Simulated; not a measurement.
All numbers below come from DFT PBE, scalar-relativistic, plane waves, PAW. All cells share a 420 eV cutoff and Γ-centred k meshes spaced at most about 0.3 Å⁻¹ (about 0.25 or finer for metals, 2π included). No spin polarisation in the final relaxations.

Temperature and zero-point effects are left out.

Two forms of Si were relaxed alike.

A.

```
Si
1.0
     0.00000    5.12531    5.12531
     5.12531    0.00000    5.12531
     5.12531    5.12531    0.00000
Si
10
Direct
  0.25000 0.25000 0.25000
  0.88295 0.88295 0.88295
  0.88295 0.88295 0.35115
  0.88295 0.35115 0.88295
  0.35115 0.88295 0.88295
  0.64885 0.11705 0.11705
  0.11705 0.11705 0.64885
  0.11705 0.64885 0.11705
  0.11705 0.11705 0.11705
  0.75000 0.75000 0.75000
```

B.

```
Si
1.0
     2.64778    0.00000    0.00000
    -1.32389    2.29304    0.00000
     0.00000    0.00000    2.48753
Si
1
Direct
  0.00000 0.00000 0.50000
```

Question: Which is lower in energy, and by how much?

Answer: A is lower, by 15 meV/atom. A has space group Fm-3m (No. 225), 26.9 Å³/atom and a gap of 0.17 eV on its mesh; B has the simple hexagonal type, space group P6/mmm (No. 191), 15.1 Å³/atom and no gap. Counting all near atoms (those within 1.25 times the shortest such distance or 1.15 times the sum of covalent radii), A has Si 4 and B has Si 8. The lower one is the more open, so pressure narrows the difference. Both come from invented guesses. A third cell relaxed alike, in P6_222, lies 90 meV/atom below the lower of the two. The part of the Crystallography Open Database at hand lists Si in space groups No. 64, 74, 164, 191, 194 and others; sharing a group (Fm-3m and P6/mmm) doesn't make a cell the listed structure.

The k mesh leaves some 4 meV/atom of noise in the energy of each metallic cell. Kohn–Sham gaps at this level usually fall short of measured ones. Cells relaxed within their symmetry can be saddle points.

Cost: 3 of the runs behind this (PBE cell relaxation) took 11 to 19 s of wall time each, on one thread of various AMD EPYC and Intel Xeon processors. Launch command: `dft run input.yaml --threads 1 --pin off --max-ram 2560MiB --backend cpu --events-out ev --progress --plain --runs-dir out`. The hosts were shared with other jobs. The program was a development build.
